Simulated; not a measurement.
The calculation used DFT PBE, scalar-relativistic, plane waves, PAW. Settings: cutoff 420 eV, Γ-centred meshes spaced at most about 0.3 Å⁻¹, and about 0.25 Å⁻¹ or finer for metals (2π included), Gaussian smearing. No spin polarisation in the final relaxations.

All energies are static (0 K, no zero-point motion).

Two forms of BaSb3F were relaxed alike.

1.

```
Ba Sb F
1.0
     5.15818    0.00000    0.00000
     0.00000    5.15818    0.00000
     0.00000    0.00000    5.15818
Ba Sb F
1 3 1
Direct
  0.00000 0.00000 0.00000
  0.00000 0.50000 0.50000
  0.50000 0.00000 0.50000
  0.50000 0.50000 0.00000
  0.50000 0.50000 0.50000
```

2.

```
Ba Sb F
1.0
    -2.12831    2.12831    8.40319
     2.12831   -2.12831    8.40319
     2.12831    2.12831   -8.40319
Ba Sb F
1 3 1
Direct
  0.05537 0.05537 0.00000
  0.74785 0.24785 0.50000
  0.24785 0.74785 0.50000
  0.38488 0.38488 0.00000
  0.56277 0.56277 0.00000
```

Question: Which form is favoured at zero pressure, and by what margin per atom?

Answer: Cell 2 is lower, by 235 meV/atom. Cell 1 has the antiperovskite type, space group Pm-3m (No. 221), 27.4 Å³/atom and no gap on its mesh; cell 2 has space group I4mm (No. 107), 30.5 Å³/atom and no gap. The shortest distance is 2.58 Å (Sb–F) in cell 1 and 2.99 Å (Sb–F) in cell 2. Cell 2 holds Sb–Sb nets (shortest 3.01 Å); in cell 1 the shortest Sb–Sb distance is 3.65 Å. The lower one is the more open, so pressure narrows the difference. In cell 1, around Ba lie 12 Sb at 3.65 Å; Sb is surrounded by 2 F at 2.58 Å, 4 Ba at 3.65 Å and 8 Sb at 3.65 Å; around F lie 6 Sb at 2.58 Å. In cell 2, around Ba lie 4 F at 3.01 Å and 4 Sb at 3.87 Å; Sb on a site of symmetry 2mm is surrounded by 6 Sb at 3.01–3.14 Å, 2 F at 3.77 Å and 2 Ba at 3.87 Å; F is surrounded by 1 Sb at 2.99 Å and 4 Ba at 3.01 Å; 1 more site not described. Both come from invented guesses.

These runs have no spin–orbit coupling, which can matter for Sb. Cells relaxed within their symmetry can be saddle points.

Time and hardware: of two of the runs behind this (PBE cell relaxation; inputs of 5 atoms), the shorter needed 38 s of wall time and the longer 16 min, on one thread of Intel Xeon Platinum 8175M (Skylake/Cascade Lake). Launch command: `dft run input.yaml --threads 1 --pin off --max-ram 2560MiB --backend cpu --events-out ev --progress --plain --runs-dir out`. The hosts were shared, so the times are rough. The program was a development build.
